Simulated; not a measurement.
Relaxed sheet of LaSeI:

```yaml
crystal:
  lattice:
    - [4.30531, 0.00000, 0.00000]
    - [-2.15266, 3.72851, 0.00000]
    - [0.00000, 0.00000, 32.00000]
  periodic: [true, true, false]
  atoms:
    - { symbol: La, position: [0.00000, 0.00000, 0.50805] }
    - { symbol: Se, position: [0.33333, 0.66667, 0.55466] }
    - { symbol: I, position: [0.33333, 0.66667, 0.43729] }
```

The calculation used an electronic-structure code, DFT PBE+D3(BJ), scalar-relativistic, plane waves, PAW. Plane waves to 420 eV, a k mesh through Γ of 9×9×1 on the computed 3-atom cell and Gaussian smearing (0.02 eV); no spin polarisation. No periodic images along c.

Atoms relax at each strain; gaps are the least on the k mesh and, where one was run, the band path; stress is positive in compression. Unstrained, the thickness is 3.756 Å; its gap was read on the k mesh alone and doesn't compare with the rows, so it is left out.

**Question.** How does it respond to biaxial strain?

**Answer.** 
```csv
strain (%),ΔE (meV/cell),σxx (N/m),σyy (N/m),gap,thickness (Å)
-4,81.7,2.18,2.18,2.42 eV,3.881
-2,19.8,1.03,1.03,2.43 eV,3.816
+2,19.3,-0.93,-0.93,2.33 eV,3.700
+4,75.3,-1.77,-1.77,2.23 eV,3.649
+7,223.0,-2.86,-2.86,2.04 eV,3.584
```

Spin-orbit coupling is left out, which matters for the bands of heavy elements. Empty f levels come out too low without a Hubbard U and can form the conduction band's edge or flat bands above it. The sheet is a generated trial structure of the 1H type, which may not exist.

The stresses at ±2 % give slopes of 49 (xx) and 49 N/m (yy), which are C11 + C12 and C22 + C12 of the sheet. The energy agrees: (ΔE₊ + ΔE₋)/(ε²·A) with A = 16.05 Å² is 98 N/m, against their sum of 98 N/m.

Wall-clock times with 3 atoms in the input, where recorded: PBE+D3(BJ) cell relaxation, 50 s; PBE+D3(BJ) relaxation (5 runs), 60 to 78 s each. They ran on 2 threads of AMD EPYC 7R43 (Zen 3). Launch command: `dft run input.yaml --threads 2 --pin off --max-ram 4096MiB --backend cpu --events-out ev --progress --plain --runs-dir out`. Each time covers all that its run computed. The hosts were shared with other jobs. The program was a development build.
